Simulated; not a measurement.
Computed with an electronic-structure code, DFT PBE, scalar-relativistic, plane waves, PAW. All cells share a 420 eV cutoff and Γ-centred k meshes spaced at most about 0.3 Å⁻¹ (about 0.25 or finer for metals, 2π included). No spin polarisation.

Each guess is relaxed in cell and atoms at zero pressure, on a coarse mesh first where it starts far from rest and then on a converged one. The steps can't lower the symmetry of the start, but it can rise. Energies are static (0 K, no zero-point motion).

Two unrelaxed guesses for Lu2Si2O:

A.

```
CELL_PARAMETERS angstrom
3.87817 0.00000 0.00000
0.00000 3.87817 0.00000
0.00000 0.00000 6.86350
ATOMIC_POSITIONS crystal
Lu 0.50000 0.50000 0.21605
Lu 0.50000 0.50000 0.78395
Si 0.00000 0.00000 0.38542
Si 0.00000 0.00000 0.61458
O 0.00000 0.00000 0.00000
```

B.

```
CELL_PARAMETERS angstrom
-1.95702 1.95702 5.22371
1.95702 -1.95702 5.22371
1.95702 1.95702 -5.22371
ATOMIC_POSITIONS crystal
Lu 0.75000 0.25000 0.50000
Lu 0.25000 0.75000 0.50000
Si 0.37500 0.37500 0.00000
Si 0.62500 0.62500 0.00000
O 0.00000 0.00000 0.00000
```

Problem. Which guess leads to the lower structure, and by how much?

Solution. A ends lower, by 0.58 eV/atom. A: P4/mmm at 20.6 Å³/atom → P4/mmm at 16.6 Å³/atom; B: I4/mmm at 16.0 Å³/atom → I4/mmm at 21.1 Å³/atom. Counting Lu or Si atoms around O (for each partner element, those within 1.25 times its shortest distance or 1.15 times the sum of covalent radii, where it is the nearest in units of that sum or under 1.3; a plus sign parts groups by distance over the sum of covalent radii), the end of A has O 8 and the end of B has O 2+8. The end of A holds Si–Si pairs (shortest 2.35 Å); in the end of B the shortest Si–Si distance is 2.93 Å. End of A. Conventional cell: a = 3.002 Å, c = 9.221 Å. Around Lu lie 4 O at 2.63 Å, 4 Si at 2.84 Å and 5 Lu at 3.00–3.09 Å; around Si lie 1 Si at 2.35 Å, 4 Lu at 2.84 Å, 4 Si at 3.00 Å and 1 O at 3.44 Å; around O lie 8 Lu at 2.63 Å, 4 O at 3.00 Å and 2 Si at 3.44 Å. End of B. Conventional cell: a = 5.669 Å, c = 6.551 Å. Lu has 4 Si at 2.84 Å, 4 O at 3.27 Å and 2 Lu at 3.28 Å; around Si lie 1 O at 1.81 Å and 4 Lu at 2.84 Å; O is surrounded by 2 Si at 1.81 Å and 8 Lu at 3.27 Å.

Ends held by symmetry can be saddle points. Neither end is the lowest form computed: that has space group P3m1 (No. 156) and lies 133 meV/atom below the better end. Some structure types and database cells were kept out of the candidates from the start, so a known form may be missing.
